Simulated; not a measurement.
GdBi in the zincblende structure

Method: r²SCAN, scalar-relativistic; collinear spin; PAW, 500 eV, 8×8×4 k-mesh, Gaussian smearing of 0.05 eV; PAW files: the program's generated set soft_2.

```xyz
4
Lattice="0.0000 3.5565 3.5565 7.1131 3.5565 3.5565 7.1131 7.1131 0.0000" Properties=species:S:1:pos:R:3 pbc="T T T"
Gd    0.0000    0.0000    0.0000
Bi    1.7783    1.7783    1.7783
Gd    3.5565    3.5565    0.0000
Bi    5.3348    5.3348    1.7783
```

This is a trial structure: such lanthanide and actinide compounds mostly take the rock-salt structure.

Magnetic state: antiferromagnetic, site spin moments Gd 7.12, -7.12 μB.

The cell above was scaled in volume, and shape and atoms were relaxed at each volume within its symmetry. Energies are counted from the cell above.

Cell and atoms are those of this level's equilibrium.

```csv
V (Å³/atom),ΔE (meV/atom),P from the stress (GPa)
43.187,8.45,1.56
44.087,2.04,0.74
44.987,0.00,0.00
45.886,1.92,-0.67
46.786,7.42,-1.28
48.136,21.62,-2.08
```

Task: Do the energies and the pressures agree? Compare −ΔE/ΔV between neighbouring points (1 meV/Å³ = 0.1602 GPa) with the mean of their pressures.

Result: 
```csv
interval (Å³/atom),−ΔE/ΔV (GPa),mean P (GPa)
43.19 to 44.09,1.1,1.1
44.09 to 44.99,0.4,0.4
44.99 to 45.89,-0.3,-0.3
45.89 to 46.79,-1.0,-1.0
46.79 to 48.14,-1.7,-1.7
```
They differ by 0.01 GPa at most.

Task: What do the two routes give for V0, B0 and B0′?

Result: A third-order Birch–Murnaghan fit of the energies: V0 = 44.98 Å³/atom, B0 = 35 GPa, B0′ = 4.1. A polynomial of P in ln V, with B = −dP/d ln V at P = 0: V0 = 44.99 Å³/atom, B0 = 35 GPa, B0′ = 4.0.

B0·V0 = 35.2 GPa × 44.98 Å³ = 9.88 eV/atom sets the scale: near the minimum ΔE ≈ ½ B0 V0 x², with x = V/V0 − 1, and a pressure of 0.4 GPa squeezes the volume by about 1 %. At the ends of the curve: x = −4.0 % predicts 7.9 meV/atom and the run gives 8.4; x = +7.0 % predicts 24.2 meV/atom and the run gives 21.6. The curve is steeper than the parabola on the compressed side and flatter on the expanded side: the bulk modulus rises with pressure.

 Spin–orbit coupling, which matters for such heavy elements, is left out. The run wasn't fully tested for a lower electronic state. Site moments are of spin, integrated over atomic spheres.

Run times: 6 of the runs behind this (inputs of 4 atoms) needed 74 s to 4.3 min of wall time each (median 94 s), on 2 threads of AMD EPYC 7R13 (Zen 3). Launch command: `dft run input.yaml --threads 2 --pin off --max-ram 2662MiB --backend cpu --events-out ev --progress --plain --runs-dir out`. The hosts were shared with other jobs. The program was a development build.
